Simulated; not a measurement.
# LiBH₄ (Aea2) at 2 levels of theory

One geometry, relaxed with PBE; plane waves with PAW potentials, scalar-relativistic. No spin polarisation. Gaps are the least over mesh and band path; pressure is positive in compression.

```xyz
24
Lattice="8.8685 0.0000 0.0000 0.0000 3.4316 3.3792 0.0000 -3.4316 3.3792" Properties=species:S:1:pos:R:3 pbc="T T T"
Li    1.3349    1.2259    4.0621
Li    7.5336   -1.2259    4.0621
Li    5.7691    2.2057    4.0621
Li    3.0994   -2.2057    4.0621
B     5.4008   -1.9327    2.8764
B     3.4677    1.9327    2.8764
B     0.9665   -1.4989    2.8764
B     7.9020    1.4989    2.8764
H     3.2226    2.4922    3.9411
H     1.0875   -0.7148    1.9489
H     1.7291    0.9774    6.1021
H     9.0205    1.9883    2.8609
H     5.6459   -2.4922    3.9411
H    -0.1520   -1.9883    2.8609
H     7.1394   -0.9774    6.1021
H     7.7811    0.7148    1.9489
H     6.1633   -0.9774    2.7229
H     5.5217    0.7148    5.3282
H     4.5863    1.4433    2.8609
H     7.6569    0.9394    3.9411
H     4.2823   -1.4433    2.8609
H     3.3468   -0.7148    5.3282
H     2.7052    0.9774    2.7229
H     1.2116   -0.9394    3.9411
```

```
level  cutoff (eV)  k mesh  gap (eV)  pressure (GPa)
  PBE          420   4×6×6      6.20             0.0
```

Question: What comes out on the same cell with r2SCAN?

Answer:
```tsv
level	cutoff (eV)	k mesh	gap (eV)	pressure (GPa)
r2SCAN	500	4×6×6	6.72	-1.0
```

The structure comes from a generated guess; another structure or a mixture of phases may lie lower.

Wall time of the runs with 24 atoms in the input, where recorded: PBE single point, 7.8 min; r2SCAN single point, 12 min; PBE cell relaxation, 17 min. They ran on one thread of Arm Neoverse V1. Launch command: `dft run input.yaml --threads 1 --pin off --max-ram 2560MiB --backend cpu --events-out ev --progress --plain --runs-dir out`. Each time covers all that its run computed. The hosts were shared with other jobs. The program was a development build.
